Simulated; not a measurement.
The calculation used DFT PBE, scalar-relativistic, plane waves, PAW. All cells share a 420 eV cutoff and Γ-centred k meshes spaced about 0.3 Å⁻¹ or finer (0.25 for metals, 2π included). No spin polarisation.

A search over trial structures of SiP5 gave this relaxed cell.

```
CELL_PARAMETERS angstrom
3.43913 0.00000 0.00000
-1.71956 2.97837 0.00000
0.00000 0.00000 25.26648
ATOMIC_POSITIONS crystal
Si 0.00000 0.00000 0.95351
Si 0.00000 0.00000 0.04649
P 0.66667 0.33333 0.91195
P 0.33333 0.66667 0.08805
P 0.33333 0.66667 0.73838
P 0.00000 0.00000 0.69249
P 0.66667 0.33333 0.26162
P 0.00000 0.00000 0.30751
P 0.66667 0.33333 0.61796
P 0.33333 0.66667 0.57201
P 0.33333 0.66667 0.38204
P 0.66667 0.33333 0.42799
```

Problem. Is this structure dynamically stable?

Solution. As far as tested, yes. The phonons at Γ show no imaginary mode. (Phonon run: 12×12×2 k mesh, Gaussian smearing of 0.10 eV.) After random moves of the atoms it relaxes back. Other q points weren't tested. Around Si lie 3 P at 2.25 Å and 1 Si at 2.35 Å; around P on its first site lie 3 Si at 2.25 Å; P on its second site is surrounded by 3 P at 2.30 Å; P on its third site is surrounded by 3 P at 2.30 Å and 3 P at 2.74 Å; 2 more sites not described.

No dispersion correction is applied, so the spacing and binding between layers, chains or molecules are poorly described. Phonons of metals hang on the k mesh and the smearing.

Wall time of the runs, where recorded: PBE cell relaxation (12 atoms), 1.9 min on one thread; PBE phonon run, 9.7 min on 3 threads. They ran on Intel Xeon at 2.5 GHz (Skylake/Cascade Lake). Launch command of the longer: `dft run input.yaml --threads 3 --pin off --max-ram 7680MiB --backend cpu --events-out ev --progress --plain --runs-dir out`. This isn't a like-for-like benchmark. The hosts were shared, and the program was a development build.
